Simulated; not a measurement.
The calculation used DFT PBE, scalar-relativistic, plane waves, PAW. All cells share a 420 eV cutoff and Γ-centred k meshes spaced at most about 0.3 Å⁻¹ (about 0.25 or finer for metals, 2π included). No spin polarisation.

These are static total energies at zero pressure.

Two forms of NaCuH4 were relaxed alike.

1.

```yaml
crystal:
  lattice:
    - [3.15715, 0.00000, 0.00000]
    - [0.00000, 3.15715, 0.00000]
    - [0.00000, 0.00000, 5.03775]
  atoms:
    - { symbol: Na, position: [0.00000, 0.00000, 0.00000] }
    - { symbol: Cu, position: [0.50000, 0.50000, 0.50000] }
    - { symbol: H, position: [0.50000, 0.00000, 0.33075] }
    - { symbol: H, position: [0.00000, 0.50000, 0.66925] }
    - { symbol: H, position: [0.50000, 0.00000, 0.66925] }
    - { symbol: H, position: [0.00000, 0.50000, 0.33075] }
```

2.

```yaml
crystal:
  lattice:
    - [3.07532, -2.72411, 0.00000]
    - [3.07532, 2.72411, 0.00000]
    - [-0.05933, 0.00000, 9.92953]
  atoms:
    - { symbol: Na, position: [0.99762, 0.00238, 0.75000] }
    - { symbol: Na, position: [0.00238, 0.99762, 0.25000] }
    - { symbol: Cu, position: [0.00000, 0.50000, 0.50000] }
    - { symbol: Cu, position: [0.50000, 0.00000, 0.00000] }
    - { symbol: H, position: [0.44161, 0.08125, 0.49998] }
    - { symbol: H, position: [0.49883, 0.00199, 0.84513] }
    - { symbol: H, position: [0.99801, 0.50117, 0.65487] }
    - { symbol: H, position: [0.08125, 0.44161, 0.99998] }
    - { symbol: H, position: [0.55839, 0.91875, 0.50002] }
    - { symbol: H, position: [0.50117, 0.99801, 0.15487] }
    - { symbol: H, position: [0.00199, 0.49883, 0.34513] }
    - { symbol: H, position: [0.91875, 0.55839, 0.00002] }
```

Question: Which is lower in energy, and by how much?

Answer: Cell 2 is lower, by 259 meV/atom. Cell 1 has space group P4/mmm (No. 123), 8.4 Å³/atom and no gap on its mesh; cell 2 has space group C2/c (No. 15), 13.9 Å³/atom and a gap of 1.85 eV. Counting H atoms around Cu and Na (those within 1.25 times the shortest such distance or 1.15 times the sum of covalent radii), cell 1 has Na 8, Cu 8 and cell 2 has Na 4, Cu 2. Cell 2 holds H–H pairs as short as in free H₂ molecules (shortest 0.77 Å); in cell 1 the shortest H–H distance is 1.71 Å. The lower one is the more open, so pressure narrows the difference. Even the lower one lies +0.06 eV/atom against the reference forms of the elements (uncorrected), a margin that errors in the energy of the gaseous reference can exceed. Origin: cell 1, invented; cell 2, invented, then shaken at random and relaxed again. Shaken at random and relaxed again, cell 1 falls into cell 2, 259 meV/atom lower, so it is a saddle point or a shallow minimum.

Kohn–Sham gaps at this level usually fall short of measured ones. With hydrogen, zero-point motion can shift such differences by 10 meV/atom or more. Cells without such a test can be saddle points.
